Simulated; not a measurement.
BaClBr as a Janus 2H monolayer was relaxed with 5 functionals, cell and atoms free, the symmetry of the start kept (meshes: PBE 6×6×1, r2SCAN 6×6×1, PBEsol 6×6×1, LDA 6×6×1, HSE06 6×6×1). Spin-unpolarised throughout. Whether this structure exists isn't addressed.

The PBEsol result:
```
Ba Cl Br
1.0
     4.50124    0.00000    0.00000
    -2.25062    3.89819    0.00000
     0.00000    0.00000   31.93249
Ba Cl Br
1 1 1
Direct
  0.33333 0.66667 0.28441
  0.66667 0.33333 0.33506
  0.66667 0.33333 0.22607
```
The sheet repeats along a and b alone.

The sheet's in-plane cell has a = 4.501 Å, b = 4.501 Å (γ = 120.0°), and its outermost atoms lie 3.48 Å apart along the normal. Around Ba lie 3 Cl at 3.06 Å and 3 Br at 3.20 Å; around Cl lie 3 Ba at 3.06 Å; around Br lie 3 Ba at 3.20 Å.

**Question.** How does the cell change with PBE?

**Answer.** a = 4.587 Å; the area differs by +3.8 % from PBEsol's. Around Ba lie 3 Cl at 3.11 Å and 3 Br at 3.25 Å; around Cl lie 3 Ba at 3.11 Å; around Br lie 3 Ba at 3.25 Å.

**Question.** How does the cell change with r2SCAN?

**Answer.** a = 4.570 Å; the area differs by +3.1 % from PBEsol's. Ba has 3 Cl at 3.11 Å and 3 Br at 3.24 Å; Cl has 3 Ba at 3.11 Å; Br has 3 Ba at 3.24 Å.

**Question.** Held at the r2SCAN cell, what mean stress do LDA and PBE find, and does its sign point to their own minimum?

**Answer.** Yes. LDA -1.36 N/m, and its relaxed area is -6.2 % from r2SCAN's; PBE +0.16 N/m, and its relaxed area is +0.7 % from r2SCAN's. Compression counts positive, so a positive stress asks for a larger cell.

Wall times with 3 atoms in the input: LDA single point, 3 s; PBE band structure, 4.6 s; LDA relaxation, 9.6 s; PBE relaxation, 9.8 s; PBEsol relaxation, 12 s; r2SCAN relaxation, 31 s; HSE06 relaxation, 4 min. They ran on 4 threads of Arm Neoverse V2. Launch command: `dft run input.yaml --threads 4 --pin off --max-ram 5529MiB --backend cpu --events-out ev --progress --plain --runs-dir out`. Each time covers all that its run computed. The hosts were shared, and the program was a development build.
